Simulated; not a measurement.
The cell is Na2IBr, ordered on the rocksalt lattice (R-3m) with 4 atoms a cell; cell and atoms were relaxed with r2SCAN. Space group R-3m (No. 166), trigonal; conventional cell a = 4.392 Å, c = 21.491 Å, 29.92 Å³ an atom. Br is surrounded by 6 Na at 3.03 Å; I is surrounded by 6 Na at 3.18 Å; Na is surrounded by 3 Br at 3.03 Å and 3 I at 3.18 Å.

```
Br I Na
1.0
     2.19624    1.26800    7.16364
    -2.19624    1.26800    7.16364
     0.00000   -2.53600    7.16364
Br I Na
1 1 2
Direct
  0.00000 0.00000 0.00000
  0.50000 0.50000 0.50000
  0.25626 0.25626 0.25626
  0.74374 0.74374 0.74374
```

The questions ask for values computed with an electronic-structure code on this geometry. Non-magnetic throughout. Whether this structure exists isn't addressed.

Given (8×8×8 mesh): The PBE gap is direct at Γ: 3.33 eV.

(1) Estimate the gap with PBE+SOC on 8×8×8.

(2) How does the gap change from PBE to r2SCAN (8×8×8)?

(3) What does G0W0@PBE with 357 empty bands, a screening cutoff of 120 eV and a 4×4×4 mesh give?

## Answers

(1) With PBE+SOC the gap is 2.99 eV and direct, at Γ. The gap differs by -0.34 eV from PBE's.

(2) r2SCAN gives a direct gap of 4.05 eV at Γ. The gap differs by +0.72 eV from PBE's.

(3) 5.41 eV (the shift on the mesh added to PBE's least gap). G0W0 moves the gap on the mesh from 3.33 eV (PBE) to 5.41 eV (direct at Γ). Renormalisation factors Z lie between 0.79 and 0.84. The G0W0 figures hold for the stated bands, cutoff and mesh and aren't extrapolated.

Only the levels marked +SOC include spin-orbit coupling.

Run times: 6 timed runs behind this (inputs of 4 atoms) took 18 s to 7.9 min of wall time each (median 34 s), on 2 threads (processor not recorded). Among them: PBE relaxation, 18 s; r2SCAN single point, 21 s; PBE band structure, 30 s; r2SCAN relaxation, 37 s. This isn't a like-for-like benchmark. The program was a development build.
